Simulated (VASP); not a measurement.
# Li: spin susceptibility from a Zeeman field

Li, Im-3m (no. 229), 1 atom in the cell. LDA, Zeeman field on the spins; PAW potentials Li_sv (LDA set).

BEXT (eV): 0.005.

## Input

INCAR.step1:
```
PREC = Accurate
ENCUT = 600
EDIFF = 1E-8
NELM = 200
ALGO = Normal
ISMEAR = -5
SIGMA = 0.1
LREAL = False
LASPH = True
LMAXMIX = 4
LORBIT = 11
LWAVE = False
LCHARG = True
GGA = CA
VOSKOWN = 1
ISPIN = 2
MAGMOM = 1*0
NBANDS = 8
```

INCAR.step2, as INCAR.step1 but for:
```
- LCHARG = True
+ LCHARG = False
+ BEXT = -0.005
+ ICHARG = 11
```

INCAR.step3, as INCAR.step2 but for:
```
- BEXT = -0.005
+ BEXT = 0.005
```

INCAR.step4, as INCAR.step3 but for:
```
- BEXT = 0.005
- ICHARG = 11
+ BEXT = -0.005
+ ICHARG = 1
```

INCAR.step5, as INCAR.step4 but for:
```
- BEXT = -0.005
+ BEXT = 0.005
```

KPOINTS:
```
Automatic mesh
0
Gamma
  32 32 32
  0 0 0
```

POSCAR:
```
Li
1.0
   -1.7546500000      1.7546500000      1.7546500000
    1.7546500000     -1.7546500000      1.7546500000
    1.7546500000      1.7546500000     -1.7546500000
Li
1
Direct
    0.0000000000      0.0000000000      0.0000000000
```

Commands (each step's output is kept before the next begins):
```
cat potpaw_LDA.64/Li_sv/POTCAR > POTCAR
cp INCAR.step1 INCAR
mpirun -np 4 vasp_std > vasp.out
cp INCAR.step2 INCAR
mpirun -np 4 vasp_std > vasp.out
cp INCAR.step3 INCAR
mpirun -np 4 vasp_std > vasp.out
cp INCAR.step4 INCAR
mpirun -np 4 vasp_std > vasp.out
cp INCAR.step5 INCAR
mpirun -np 4 vasp_std > vasp.out
```

## Result

- Spin response (muB per atom per eV): 0.97
- Stoner enhancement: 1.96
- Spin susceptibility (1e-6 emu per mole of atoms): 31

Spin moment in the field:

| BEXT (eV) | Density fixed (muB) | Density relaxed (muB) |
|---|---|---|
| -0.005 | 0.0025 | 0.0049 |
| 0.005 | -0.0025 | -0.0049 |

BEXT raises the spin-up levels and lowers the spin-down ones by its value.

VASP 6.6.1 took 461 s on 4 cores (Intel Xeon Platinum 8259CL @ 2.50GHz (Skylake/Cascade Lake)), a shared host.
